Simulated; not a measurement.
Structure relaxation of LiSn

Theory: DFT PBE, scalar-relativistic, plane waves, PAW. Cutoff 420 eV, Γ-centred k mesh, Gaussian smearing, no spin polarisation in the final step.

LiSn was placed on the hexagonal BN structure type (P6_3/mmc, No. 194), with Li in place of B, Sn in place of N, at a guessed volume.

```xyz
4
Lattice="3.4801 0.0000 0.0000 -1.7400 3.0138 0.0000 0.0000 0.0000 9.2578" Properties=species:S:1:pos:R:3 pbc="T T T"
Li    0.0000    2.0092    2.3144
Li    1.7400    1.0046    6.9433
Sn    0.0000    2.0092    6.9433
Sn    1.7400    1.0046    2.3144
```

Cell and atoms relax at zero pressure; the relaxation can't lower the symmetry of the start. After a coarse first stage the cell is made exact in the group found at 0.06 Å.

Formation energies are uncorrected and refer to the elements' standard structures at the same level.

Problem. What does it relax into?

Solution. It keeps P6_3/mmc (No. 194), but not the shape of the type it started on. Conventional cell: a = 4.841 Å, c = 5.270 Å. Li has 2 Sn at 2.64 Å and 3 Sn at 2.80 Å; Sn has 2 Li at 2.64 Å and 3 Li at 2.80 Å.

Space group P6_3/mmc (No. 194). a = 4.841 Å, b = 4.841 Å, c = 5.270 Å, α = 90.00°, β = 90.00°, γ = 120.00°
| atom | site | symmetry | x | y | z |
| --- | --- | --- | --- | --- | --- |
| Li | 2c | -6m2 | 0.3333 | 0.6667 | 0.2500 |
| Sn | 2d | -6m2 | 0.3333 | 0.6667 | 0.7500 |

Problem. What are its volume, energy, density and gap?

Solution. The volume per atom is 26.74 Å³, the density is 3.90 g/cm³ and the energy over the elements is 0.13 eV/atom. The gap on the 12×12×10 mesh is 0 eV (a metal).

The final run used a 12×12×10 mesh on its 4-atom cell and 0.10 eV smearing. The k mesh leaves about 4 meV/atom of noise in metals. A structure relaxed within its symmetry needn't be a true minimum. The steps took about 70 core-seconds in all.

Cost: 4 runs of about 1.1 core-minutes in all, on Intel Xeon Platinum 8581C (Emerald Rapids) (shared hosts).